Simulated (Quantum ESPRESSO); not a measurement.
CuO:

```
Cu O
1.0
     2.83633    0.00000    0.00000
    -1.41816    2.45633    0.00000
     0.00000    0.00000    2.76811
Cu O
1 1
Cartesian
  0.0000 0.0000 0.0000
  1.4182 0.8188 1.3841
```

Measurements of this composition are mostly on another form, of space group No. 15.

Base run:

```yaml
Program: Quantum ESPRESSO 7.5
Functional: LDA
Potentials_or_basis: SSSP 1.3 efficiency PBE
Cutoff: 748 eV
Density_cutoff: 5987 eV
k_mesh: 11 × 11 × 10
Occupations: fermi-dirac, width 0.05 eV
Spin: no spin polarisation
Hubbard_terms: Cu d U = 2 eV
```

Its results: band gap on the k mesh none (metal or under the smearing width); pressure -15.0 GPa.

Q: After a change of settings the same cell gave: band gap on the k mesh none (metal or under the smearing width); pressure -8.9 GPa. Which change was it?
A. hubbard terms from Cu d U = 2 eV to none
B. hubbard terms from Cu d U = 2 eV to Cu d U = 4 eV
C. hubbard terms from Cu d U = 2 eV to Cu d U = 8 eV

A: C.

Caveats: the potentials were made for another functional, which shifts forces and pressure; an odd number of electrons without spin polarisation forces a metal; a magnetic or distorted state may lie lower; the run has no spin polarisation; U without spin polarisation on a metal has little footing.

Runs at the PBE level aren't shown here.

Run times: 8 timed runs behind this (inputs of 2 atoms) took 49 to 65 s of wall time each (median 63 s), on one thread of Intel Xeon Platinum 8259CL (Skylake/Cascade Lake). The hosts were shared, so the times are rough.
